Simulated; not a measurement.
Level of theory: DFT PBE, scalar-relativistic, plane waves, PAW. All cells share a 420 eV cutoff and Γ-centred k meshes spaced at most about 0.3 Å⁻¹ (2π included). No spin polarisation.

Each guess is relaxed in cell and atoms at zero pressure, on a coarse mesh first where it starts far from rest and then on a converged one. The steps can't lower the symmetry of the start, but it can rise. Energies are static (0 K, no zero-point motion).

Two unrelaxed guesses for Na₃SF:

Guess 1.

```cif
data_structure
_symmetry_space_group_name_H-M 'Pm-3m'
_symmetry_Int_Tables_number 221
_cell_length_a 4.6107
_cell_length_b 4.6107
_cell_length_c 4.6107
_cell_angle_alpha 90.000
_cell_angle_beta 90.000
_cell_angle_gamma 90.000
_cell_volume 98.02
loop_
_atom_site_label
_atom_site_type_symbol
_atom_site_symmetry_multiplicity
_atom_site_Wyckoff_symbol
_atom_site_fract_x
_atom_site_fract_y
_atom_site_fract_z
_atom_site_occupancy
Na1 Na 3 d 0.50000 0.00000 0.00000 1
S1 S 1 b 0.50000 0.50000 0.50000 1
F1 F 1 a 0.00000 0.00000 0.00000 1
```

Guess 2.

```cif
data_structure
_symmetry_space_group_name_H-M 'R-3c:H'
_symmetry_Int_Tables_number 167
_cell_length_a 6.5206
_cell_length_b 6.5206
_cell_length_c 15.9720
_cell_angle_alpha 90.000
_cell_angle_beta 90.000
_cell_angle_gamma 120.000
_cell_volume 588.11
loop_
_atom_site_label
_atom_site_type_symbol
_atom_site_symmetry_multiplicity
_atom_site_Wyckoff_symbol
_atom_site_fract_x
_atom_site_fract_y
_atom_site_fract_z
_atom_site_occupancy
Na1 Na 18 e 0.86350 0.19684 0.41667 1
S1 S 6 a 0.00000 0.00000 0.25000 1
F1 F 6 b 0.66667 0.33333 0.33333 1
```

**Question.** Do they relax into the same structure? If not, which is lower?

**Answer.** No. Guess 2 ends lower, by 12 meV/atom. Guess 1: Pm-3m at 19.6 Å³/atom → Pm-3m (antiperovskite type) at 17.7 Å³/atom; Guess 2: R-3c at 19.6 Å³/atom → R-3c at 18.0 Å³/atom. Counting F or S atoms around Na (for each partner element, those within 1.25 times its shortest distance or 1.15 times the sum of covalent radii, where it is the nearest in units of that sum or under 1.3; a plus sign parts groups by distance over the sum of covalent radii), the end of guess 1 has Na 2+4 and the end of guess 2 has Na 3+2. End of guess 1. Conventional cell: a = 4.453 Å. Around Na lie 2 F at 2.23 Å, 4 S at 3.15 Å and 8 Na at 3.15 Å; S has 12 Na at 3.15 Å; around F lie 6 Na at 2.23 Å. End of guess 2. Conventional cell: a = 6.418 Å, c = 15.102 Å. Na has 2 F at 2.28 Å, 1 S at 2.79 Å, 8 Na at 3.15–3.29 Å and 2 S at 3.15 Å; S is surrounded by 3 Na at 2.79 Å and 6 Na at 3.15 Å; F is surrounded by 6 Na at 2.28 Å.

Shaken at random and relaxed again, the end of guess 1 came back. Shaken at random and relaxed again, the end of guess 2 came back.
